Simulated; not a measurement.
Computed with DFT PBE, scalar-relativistic, plane waves, PAW. All cells share a 420 eV cutoff and Γ-centred k meshes spaced about 0.3 Å⁻¹ or finer (0.25 for metals, 2π included). No spin polarisation.

A search over trial structures of Mo₂W gave this relaxed cell.

```
Mo W
1.0
    -1.58400    1.58400    4.75390
     1.58400   -1.58400    4.75390
     1.58400    1.58400   -4.75390
Mo W
2 1
Direct
  0.33331 0.33331 0.00000
  0.66669 0.66669 0.00000
  0.00000 0.00000 0.00000
```

Question: Does it survive phonon and random-displacement tests?

Answer: As far as tested, yes. The phonons at Γ show no imaginary mode. (Phonon run: 16×16×16 k mesh, Gaussian smearing of 0.10 eV.) After random moves of the atoms it relaxes back. Other q points weren't tested. The optical modes at Γ run from 156 to 256 cm⁻¹. The cell is of the MoSi2 (C11b) type. Mo has 4 Mo at 2.74 Å, 4 W at 2.74 Å, 5 Mo at 3.17 Å and 1 W at 3.17 Å; W is surrounded by 8 Mo at 2.74 Å, 4 W at 3.17 Å and 2 Mo at 3.17 Å.

These runs have no spin–orbit coupling, which can matter for W. Phonons of metals hang on the k mesh and the smearing.

Wall-clock times, where recorded: PBE cell relaxation (3 atoms), 2.5 min on one thread; PBE phonon run, 4.6 min on 3 threads. They ran on Intel Xeon at 2.5 GHz (Skylake/Cascade Lake). Each time covers all that its run computed. The hosts were shared with other jobs. The program was a development build.
